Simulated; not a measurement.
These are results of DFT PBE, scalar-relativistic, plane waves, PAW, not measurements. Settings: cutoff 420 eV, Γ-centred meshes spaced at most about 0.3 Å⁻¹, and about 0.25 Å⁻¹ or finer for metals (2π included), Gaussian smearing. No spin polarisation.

Temperature and zero-point effects are left out.

Question: Order these relaxed structures of In₃As by energy, lowest first, with the energy over the lowest of them.
A. Space group I4/mmm (No. 139), tetragonal, a = 5.556 Å, c = 6.639 Å. Around In on a site of symmetry 4/mmm lie 8 In at 3.24 Å, 2 As at 3.32 Å and 4 As at 3.93 Å; In on a site of symmetry -4m2 is surrounded by 4 As at 3.24 Å, 6 In at 3.24–3.32 Å and 4 In at 3.93 Å; As has 10 In at 3.24–3.32 Å and 4 In at 3.93 Å.
B. Space group Pm-3m (No. 221), cubic, a = 4.684 Å. In has 4 As at 3.31 Å and 8 In at 3.31 Å; As has 12 In at 3.31 Å.
C. Space group P6_3/mmc (No. 194), hexagonal, a = 5.182 Å, c = 9.453 Å. Around In on a site of symmetry -6m2 lie 3 As at 2.99 Å and 6 In at 3.43 Å; around In on a site of symmetry 3m lie 1 As at 3.04 Å, 7 In at 3.28–3.43 Å and 3 As at 3.43 Å; around As lie 5 In at 2.99–3.04 Å and 6 In at 3.43 Å.

Answer: B (0 meV/atom), A (15 meV/atom), C (34 meV/atom). Forms: B Cu3Au (L1_2) type, Pm-3m; A I4/mmm; C Na3As type, P6_3/mmc. Counting In atoms around As (those within 1.25 times the shortest such distance or 1.15 times the sum of covalent radii; a plus sign parts nearer from farther groups; the shortest distance is added where it is long for a bond): B has As 12 from 3.3 Å; A has As 10+4 from 3.2 Å; C has As 5+6. Origin: A and C, invented; B, reached from a Materials Project cell. The lowest form computed isn't among them: it has the Ni3Sn (D0_19) type, space group P6_3/mmc (No. 194), 25.9 Å³/atom and lies 23 meV/atom below the best shown. Even the lowest of the cells shown lies +0.08 eV/atom against the elements.

For metals, differences of a few meV/atom aren't resolved. Cells relaxed within their symmetry can be saddle points. Some structure types and database cells were kept out of the candidates from the start, so a known form may be missing.
